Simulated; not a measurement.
**Tb₂N: start and end of a relaxation**

The guess for Tb₂N was made by a generator: random cell by space group and Wyckoff sites (P6/mmm, No. 191). Its size is a rough estimate.

start.xyz

```xyz
3
Lattice="4.7069 0.0000 0.0000 -2.3534 4.0763 0.0000 0.0000 0.0000 3.2769" Properties=species:S:1:pos:R:3 pbc="T T T"
Tb    0.0000    2.7175    1.6384
Tb    2.3534    1.3588    1.6384
N     0.0000    0.0000    0.0000
```

Level of theory: DFT PBE, scalar-relativistic, plane waves, PAW, and for the lanthanide a 4f-in-core norm-conserving potential. Cutoff 690 eV, Gaussian smearing, Γ-centred meshes. Cell and atoms relax first on a coarse mesh and then on a finer one. In between, the cell is made exact in the group found at 0.06 Å. In metals the finer mesh still leaves noise of several meV/atom or more. The steps can't lower the symmetry of their start. No spin polarisation.

end.xyz

```xyz
3
Lattice="4.6884 0.0000 0.0000 -2.3442 4.0603 0.0000 0.0000 0.0000 3.0227" Properties=species:S:1:pos:R:3 pbc="T T T"
Tb    0.0000    2.7069    1.5114
Tb    2.3442    1.3534    1.5114
N     0.0000    0.0000    0.0000
```

The symmetry stays P6/mmm (No. 191). The volume per atom shrinks by 8.5 %, from 21.0 to 19.2 Å³. The shortest distance goes from 2.72 Å (Tb–Tb) to 2.71 Å (Tb–Tb).

```yaml
Volume_per_atom: 19.18 Å³
Density: 9.58 g/cm³
Energy_over_the_elements: +1.54 eV/atom
Gap_on_the_12×12×16_mesh_of_the_3-atom_cell: 0 eV (a metal)
```

Energies over the elements count from the elements' standard structures at the same level (N₂ as a molecule), with no fitted energy shifts. The separate elements lie lower, so it is unstable against them.

The last run used Gaussian smearing of 0.10 eV. An odd number of valence electrons (the lanthanide is held trivalent, its 4f shell in the core) allows no gap without spin; another valence of the lanthanide, a larger cell or a magnetic state could open one. The cell is a metal run without spin; a magnetic state may lie lower. Symmetry constrained the relaxation, so the result can be a saddle point. In all, the 3 runs took 4.5 min on 1 thread of Intel(R) Xeon(R) Processor @ 2.50GHz (Skylake/Cascade Lake) (shared host). Another cell of Tb2N relaxed alike, in P-3m1, lies 2.54 eV/atom lower, so this cell isn't the stable form at this level.

The lanthanide is trivalent by construction, without f bands, f moments or other valences. The reference runs of the other elements, and any phases without the lanthanide, used 420 eV, which shifts energies against them by under 10 meV/atom. The lanthanide's reference is the lowest of its hcp, dhcp and fcc cells.
